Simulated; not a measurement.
Structure relaxation of CsAu3

Theory: DFT PBE, scalar-relativistic, plane waves, PAW. Cutoff 420 eV, Γ-centred k mesh, Gaussian smearing, no spin polarisation in the final step.

The start puts CsAu3 on the BiF3 (D0_3) structure type (Fm-3m, No. 225), with Cs in place of Bi, Au in place of F, at a guessed volume.

```xyz
4
Lattice="0.0000 3.8603 3.8603 3.8603 0.0000 3.8603 3.8603 3.8603 0.0000" Properties=species:S:1:pos:R:3 pbc="T T T"
Cs    0.0000    0.0000    0.0000
Au    3.8603    3.8603    3.8603
Au    1.9301    1.9301    1.9301
Au    5.7904    5.7904    5.7904
```

Cell and atoms relax at zero pressure; the relaxation can't lower the symmetry of the start.

Energies over the elements count from the elements' standard structures at the same level, with no empirical corrections.

(1) What does it relax into?

(2) What are its volume, energy, density and gap?

Answers

(1) It keeps Fm-3m (No. 225). The result has the BiF3 (D0_3) structure. Conventional cell: a = 7.550 Å. Cs has 8 Au at 3.27 Å and 6 Au at 3.78 Å; Au on Wyckoff site b (1 atom of the primitive cell) is coordinated by 8 Au at 3.27 Å and 6 Cs at 3.78 Å; Au on Wyckoff site c (2 atoms of the primitive cell) has 4 Au at 3.27 Å, 4 Cs at 3.27 Å and 6 Au at 3.78 Å.

Space group Fm-3m (No. 225). a = 7.550 Å, b = 7.550 Å, c = 7.550 Å, α = 90.00°, β = 90.00°, γ = 90.00°
| atom | site | symmetry | x | y | z |
| --- | --- | --- | --- | --- | --- |
| Cs | 4a | m-3m | 0.0000 | 0.0000 | 0.0000 |
| Au | 4b | m-3m | 0.5000 | 0.0000 | 0.0000 |
| Au | 8c | -43m | 0.2500 | 0.7500 | 0.7500 |

(2) The volume per atom is 26.90 Å³, the density is 11.17 g/cm³ and the energy over the elements is 0.43 eV/atom. The gap on the 10×10×10 mesh is 0 eV (a metal).

The final run used a 10×10×10 mesh on its 4-atom cell and 0.10 eV smearing. The k mesh leaves about 4 meV/atom of noise in metals. Spin–orbit coupling is left out. A structure relaxed within its symmetry needn't be a true minimum. The steps took of the order of 60 core-seconds in all.

Cost: 3 runs of about 1.1 core-minutes in all, on Intel Xeon Platinum 8488C (Sapphire Rapids) (shared hosts).